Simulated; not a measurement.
Input

```yaml
crystal:
  lattice:
    - [-1.6259619223, 1.6259619223, 1.6259619223]
    - [1.6259619223, -1.6259619223, 1.6259619223]
    - [1.6259619223, 1.6259619223, -1.6259619223]
  atoms:
    - { symbol: Zn, position: [0.0, 0.0, 0.0] }
hamiltonian:
  xc: pbe
  pseudopotentials:
    kind: paw
    paw:
      Zn: "pseudopotentials/Zn.paw"
basis:
  ecutwfc: 420
  fft_grid_basis: typed
kpoints:
  mp_grid: { grid: [16, 16, 16], shift: [0, 0, 0] }
magnetization:
  spin_polarized: false
scf:
  occupations: { method: fermi_dirac, width: 0.1 }
  lower_state_search: "off"
output:
  stress: true
```

and its output:

```
Engine: dft, x86_64-unknown-linux-gnu
Pseudopotentials: kind: paw
Pseudopotential: Zn, paw, valence charge 12, recommended cutoff 420 eV (normal) 
Functional definition: PBE
  parameter kappa = 0.804
  parameter beta = 0.06672455060314922
  exchange = pbe_x(kappa = kappa, mu = beta*pi^2/3)
  correlation = pbe_c(beta = beta)
Crystal: 1 atoms, lattice volume = 17.195 Å³
Basis set: ecut = 420 eV, 321 PW (Γ)
Bands: 10, of which v1, the nominal top of the filled ones, is band 6 counted from 1 (5 counted from 0)
Symmetry: 48 space group operations
Space group: Im-3m (ITA 229), of the structure as read, at distance tolerance 2.6e-5 Å
k-points: 145 of 4096
Non-local potential: Zn, projectors of the file, l = 0: 2, l = 1: 2, l = 2: 3, l = 3: 1
PAW form: soft (Blöchl's): semilocal exchange-correlation on the pseudo side does not see the compensation charge
PAW one-centre angular grid: Zn, 590 points (default); XC on 64 Gauss nodes
Initial density: superposition of atomic densities (neutral atoms: chi_scale 0, normalization atom), corrected by the library's trained network
Initial wavefunctions: pseudopotential atomic-orbital guess
Functional: x = pbe(κ = 0.804, μ = 0.2195149727645171), c = pbe(β = 0.06672455060314922)
SCF iter   1: F=—  HF=-3318.920515 eV  |F-HF|=—  |Δ(HF+E_count)|=         —  Δρ=3.43e-3  dr2=1.34e-3  ethr=1.77e-3  ⟨swp⟩=4.9  Hψ=9205  notcnv=0
SCF iter   2: F=—  HF=-3318.920431 eV  |F-HF|=—  |Δ(HF+E_count)|=   8.42e-5  Δρ=2.94e-3  dr2=7.71e-4  ethr=1.12e-5  ⟨swp⟩=2.0  Hψ=3438  notcnv=0  defer=1
SCF iter   3: F=—  HF=-3318.920022 eV  |F-HF|=—  |Δ(HF+E_count)|=   4.09e-4  Δρ=5.30e-4  dr2=1.68e-5  ethr=6.43e-6  ⟨swp⟩=2.0  Hψ=2171  notcnv=0  defer=1
SCF iter   4: F=—  HF=-3318.920018 eV  |F-HF|=—  |Δ(HF+E_count)|=   4.38e-6  Δρ=1.19e-4  dr2=1.51e-6  ethr=1.40e-7  ⟨swp⟩=2.0  Hψ=2285  notcnv=0  defer=1
SCF iter   5: F=—  HF=-3318.920019 eV  |F-HF|=—  |Δ(HF+E_count)|=   1.55e-6  Δρ=7.47e-5  dr2=5.26e-7  ethr=1.26e-8  ⟨swp⟩=2.0  Hψ=2314  notcnv=0  defer=1
SCF iter   6: F=—  HF=-3318.920019 eV  |F-HF|=—  |Δ(HF+E_count)|=   9.07e-8  Δρ=4.59e-5  dr2=2.09e-7  ethr=4.38e-9  ⟨swp⟩=1.0  Hψ=1448  notcnv=0  defer=1
SCF iter   7: F=-3318.920019 eV  HF=-3318.920019 eV  |F-HF|=3.70e-8  |Δ(HF+E_count)|=   5.69e-8  Δρ=1.87e-5  dr2=3.55e-8  ethr=8.33e-10  ⟨swp⟩=4.0  Hψ=4578  notcnv=0
SCF 1 converged in 7 iterations: F = -3318.920019 eV  dr2 = 3.55e-8
SCF converged after 7 iterations
Free energy (F): -3318.920019 eV
Harris-Foulkes:  -3318.920019 eV  (|F-HF|=3.70e-8)
Internal energy: -3318.910862 eV  (E = F + TS)
E sigma→0 (E₀):  -3318.915441 eV
Entropy (-TS):   -0.009157 eV (-9.157 meV/atom)
Fermi energy:    9.340691 eV
--- Per-component energies (eV) ---
  E_band       = 31.971215
  E_kinetic    = 129.924269
  E_local      = -1610.514096  (includes V_loc(G=0)·N_el)
  E_nonlocal   = 611.692675
  E_hartree    = 672.988081
  E_xc         = -136.803886
  E_vxc        = -51.362813  (∫ρ·V_xc dr)
  E_paw        = -1825.941470  (= ΣΔE_a)
  E_vpaw       = -393.754551  (= ΣTr[D̂ρ^β])
  E_aug_tail   = -0.000375  (compensation charges beyond the density's cutoff)
  E_ewald      = -1160.256060
  E_smearing   = -0.009157  (= −TS)
  E_closure    = 0.000000  (closes the sum)
  Σ components = -3318.920019   (vs F -3318.920019, Δ=0.00e0)
--- Stress (GPa, compression-positive) ---
       -5.242909       0.000000      -0.000000
       -0.000000      -5.242909      -0.000000
       -0.000000       0.000000      -5.242909
  P = ⅓ Tr σ = -5.2429 GPa (-52.429 kbar)
```

The PBE equation of state behind this needed 2.7 s on one thread (processor not recorded). The program was a development build.
